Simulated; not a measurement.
# Cu6Sn5 under strain: ⁶³Cu nuclear quadrupole resonance

Cell: an entry of the Crystallography Open Database (COD), relaxed with PBE at fixed cell and then changed (equal xy, yz and zx engineering shear strains of -1 %).

```yaml
crystal:
  lattice:
    - [5.53622, -3.67159, -0.00937]
    - [5.49978, 3.61641, -0.04581]
    - [-1.55586, -0.04109, 9.73243]
  atoms:
    - { symbol: Cu, position: [0.62973, 0.57361, 0.20372] }
    - { symbol: Cu, position: [0.42639, 0.37027, 0.29628] }
    - { symbol: Cu, position: [0.37027, 0.42639, 0.79628] }
    - { symbol: Cu, position: [0.57361, 0.62973, 0.70372] }
    - { symbol: Cu, position: [0.80241, 0.81091, 0.60977] }
    - { symbol: Cu, position: [0.18909, 0.19759, 0.89023] }
    - { symbol: Cu, position: [0.19759, 0.18909, 0.39023] }
    - { symbol: Cu, position: [0.81091, 0.80241, 0.10977] }
    - { symbol: Cu, position: [0.00000, 0.00000, 0.00000] }
    - { symbol: Cu, position: [0.00000, 0.00000, 0.50000] }
    - { symbol: Cu, position: [0.83927, 0.16073, 0.25000] }
    - { symbol: Cu, position: [0.16073, 0.83927, 0.75000] }
    - { symbol: Sn, position: [0.22941, 0.55406, 0.52824] }
    - { symbol: Sn, position: [0.44594, 0.77059, 0.97176] }
    - { symbol: Sn, position: [0.77059, 0.44594, 0.47176] }
    - { symbol: Sn, position: [0.55406, 0.22941, 0.02824] }
    - { symbol: Sn, position: [0.63095, 0.94083, 0.35755] }
    - { symbol: Sn, position: [0.05917, 0.36905, 0.14245] }
    - { symbol: Sn, position: [0.36905, 0.05917, 0.64245] }
    - { symbol: Sn, position: [0.94083, 0.63095, 0.85755] }
    - { symbol: Sn, position: [0.20109, 0.79891, 0.25000] }
    - { symbol: Sn, position: [0.79891, 0.20109, 0.75000] }
```

Atom numbers follow the list; atoms alike are taken as one site, whose name carries the number of the first.

Method: Kohn–Sham DFT, PBE, plane waves and PAW, scalar-relativistic, 420 eV cutoff, Γ-centred 6×6×4 k-points, Fermi–Dirac smearing 0.05 eV.

⁶³Cu: I = 3/2, Q = -220.0 mb (year-2017 value). Static lattice, zero field.

(1) Predict the zero-field ⁶³Cu lines of each site.

(2) And for ⁶⁵Cu (I = 3/2, Q = -204.0 mb) on Cu9?

Answers

(1) For I = 3/2 there is one line, ν = (|C_Q|/2)(1 + η²/3)^½.

| site | atoms | V_zz (10²¹ V/m²) | C_Q (MHz) | η | line frequencies (MHz) |
| --- | --- | --- | --- | --- | --- |
| Cu1 | 1, 3 | -2.26 | 12.0 | 0.48 | 6.24 |
| Cu2 | 2, 4 | -2.21 | 11.7 | 0.49 | 6.10 |
| Cu5 | 5, 7 | -2.06 | 11.0 | 0.48 | 5.69 |
| Cu6 | 6, 8 | -2.10 | 11.2 | 0.62 | 5.94 |
| Cu9 | 9 | -2.50 | 13.3 | 0.79 | 7.31 |
| Cu10 | 10 | -2.43 | 12.9 | 0.69 | 6.96 |
| Cu11 | 11, 12 | 0.81 | -4.31 | 0.81 | 2.38 |

(2) C_Q scales with Q to 12.3 MHz, with lines at 6.77 MHz.

The run finds no gap above 0.1 eV (a metal, or nearly one), so the gradients can move by 10 % or more with the k-mesh. Without spin–orbit coupling (the program notes it for Sn) the gradients can shift by some per cent, and by up to a factor of two, as the program warns.

Timing: the run behind this (22 atoms in its input) needed 3.7 min of wall time on 4 threads of Arm Neoverse V2. The command was `dft run input.yaml --threads 4 --pin off --max-ram 8192MiB --backend cpu --events-out ev --progress --plain --runs-dir out`. The host was shared with other jobs. The program was a development build.
